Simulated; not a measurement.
Calibrating wB97X/cc-pVDZ on O-containing molecules

The atomisation enthalpy at 298 K in kJ/mol of 6 O-containing molecules: x at wB97X/cc-pVDZ, y from tabulated heats of molecules and atoms (Active Thermochemical Tables, CRC Handbook of Chemistry and Physics). Shapes, held fixed at every level: PBE0-D4/def2-TZVP. Flexible molecules stand in one conformer, not always the lowest. Computed values hold a harmonic thermal term (PBE0-D4/def2-TZVP) and the atoms' spin-orbit lowering. Programs: an electronic-structure code.

| molecule | x (kJ/mol) | y (kJ/mol) |
| --- | --- | --- |
| C2H6O (ethanol) | 3162 | 3226 |
| C3H6O (allyl alcohol) | 3757 | 3832 |
| C3H6O (propionaldehyde) | 3835 | 3893 |
| C3H6O (acetone) | 3870 | ? |
| C3H8O (1-propanol) | 4324 | 4399 |
| C3H8O2 (dimethoxymethane) | 4669 | 4742 |

Fit y = c + s·x to the known rows and predict y for C3H6O (acetone).


1. Means of the 5 rows: x = 3949.40, y = 4018.4.
2. Σ(Δx)² = 1328253, Σ(Δx·Δy) = 1337420, so the slope is 1337420/1328253 = 1.0069.
3. Intercept: 4018.4 − (1.0069) × 3949.40 = 41.7. The largest residual of the fit is 10.
4. C3H6O (acetone): 41.7 + 1.0069 × 3870 = 3938 kJ/mol.

The tabulated heats give 3924 kJ/mol, so the prediction is off by +14 kJ/mol, more than the largest residual. Uncorrected, wB97X/cc-pVDZ misses C3H6O (acetone) by -54 kJ/mol, and the other rows by 69 on average. The line overshoots: the miss goes from -54 to +14. Left out in turn, the other rows are missed by 6 kJ/mol on average, so much of the error is systematic among these molecules.

Cost: 39 timed runs behind this needed 0.4 s to 3.4 min of wall time each (median 20 s), on 1 to 4 threads of various Arm Neoverse and Intel Xeon processors (where recorded). Launch command of the longest: `dft run run.yaml --threads 1 --pin off --max-ram 2610MiB --events-out events.jsonl --progress --plain --runs-dir runs`. Some hosts were shared with other jobs. The program was a development build.
